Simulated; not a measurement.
# Competing defect configurations in monoclinic HfO2, charge 0

Calculated with an electronic-structure code (density functional theory, PAW, plane waves); no spin–orbit coupling unless a column names it. Supercell Hf32O63P, charge 0, a = 10.192 Å, b = 10.353 Å, c = 10.541 Å, α = 90.00°, β = 99.61°, γ = 90.00°, the single k point (¼, ¼, ¼) without its symmetry partners. All starts hold the same atoms, so total energies compare directly. Each was relaxed with PBEsol in a fixed cell; other functionals are single points on PBEsol atoms.

Starts (places in fractions of the cell):
- start 1: P started on an O site at (0.276, 0.629, 0.510)
- start 2: P started on an O site at (0.464, 0.419, 0.580)

Question: Which start is likely to end lowest, and by about how much?

Answer: PBEsol: start 2, by 0.96 eV over the next; HSE06: start 2, by 1.04 eV over the next.

```
  start  PBEsol energy above the lowest (eV)  HSE06 energy above the lowest (eV)  moment (μB; PBEsol, HSE06)        nearest atoms at the end (Å)
start 1                                 0.96                                1.04                    1.0; 1.0  Hf 2.33, Hf 2.39, Hf 2.53, Hf 2.56
start 2                                 0.00                                0.00                    1.0; 1.0    Hf 2.41, Hf 2.44, O 2.57, O 2.64
```

The functionals agree on the lowest. By HSE06 the Boltzmann weight of the second against the lowest is about 6e-06 at 1000 K, before site counts and vibrations.

Nearest atoms count from the first placed atom, else from the first vacant site. Each end is a point of small forces, not tested as a minimum, and a lower structure may exist that no start reached.

Wall-clock times with 96 atoms in the input, where recorded: PBEsol relaxation, 15 s; HSE06 single point, 1.8 min. They ran on one NVIDIA GB200 GPU, with 8 threads of Arm Neoverse V2. Launch command: `dft run in.yaml --threads 8 --pin off --max-ram 118750MiB --runs-dir r --events-out ev --progress --plain --backend cuda --devices 0, --max-vram 170GiB`. Each time covers all that its run computed. The hosts were shared, and the program was a development build.
